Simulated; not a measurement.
Rh2O3 built on the A-La2O3 prototype, relaxed with r2SCAN, was run in a PAW code under altered settings. All numbers are computed, without spin polarisation but where a row says otherwise.

```
Rh O
1.0
     2.97955    0.00000    0.00000
    -1.48977    2.58036    0.00000
     0.00000    0.00000    7.33343
Rh O
2 3
Direct
  0.33333 0.66667 0.19013
  0.66667 0.33333 0.80987
  0.00000 0.00000 0.00000
  0.33333 0.66667 0.67641
  0.66667 0.33333 0.32359
```

The base run's other keys:
```yaml
kpoints:
  mp_grid: { grid: [6, 6, 2] }
hamiltonian:
  xc: hse06
scf:
  occupations: { method: fermi_dirac, width: 0.02 }
  n_extra_bands: 5
```

It takes 30 iterations with 1057 plane waves at 420 eV and 14 k points, and leaves a mean stress of -4.08 GPa. The gap over this mesh is 1.749 eV. It ran on 4 threads of Arm Neoverse N1, with other jobs on the host.

Outcomes, with energy and stress as changes against the base:
```
                                  setting            outcome  ΔF (meV/atom)  Δ mean stress (GPa)  gap on the mesh (eV)  iterations  wall time
PBE hybrid, exx coeff 0.15, omega 0.5 1/Å          converged              –                 +4.8                 0.618          22       20 s
                       basis.ecutwfc: 250  converged, warned          +1603                 -3.5                 1.762          30       14 s
```
A dash marks a value that wasn't obtained or can't be compared. Stress is positive in compression. The base took 24 s. The base's mesh is coarse for a hybrid, so its own values aren't converged.

- PBE hybrid, exx coeff 0.15, omega 0.5 1/Å. That is 15 % exact exchange, screened with ω = 0.5 1/Å, against HSE06's 25 % screened at 0.208 1/Å. The mean stress moves by +4.8 GPa and the gap on the mesh by -1.131 eV (to 0.618). Totals of different functionals aren't comparable.
- basis.ecutwfc: 250. 511 plane waves in place of 1057. The free energy moves by +1603 meV an atom, the mean stress by -3.5 GPa and the gap on the mesh by +0.013 eV (to 1.762). The basis is too small: these are errors of the cutoff. Warned: cutoff below recommended.

The runs are scalar-relativistic, without spin-orbit coupling.

The program warns that its thresholds are loose for a hybrid's stress.

The meshes of the hybrids are coarse, so their gaps aren't converged to the digits shown.
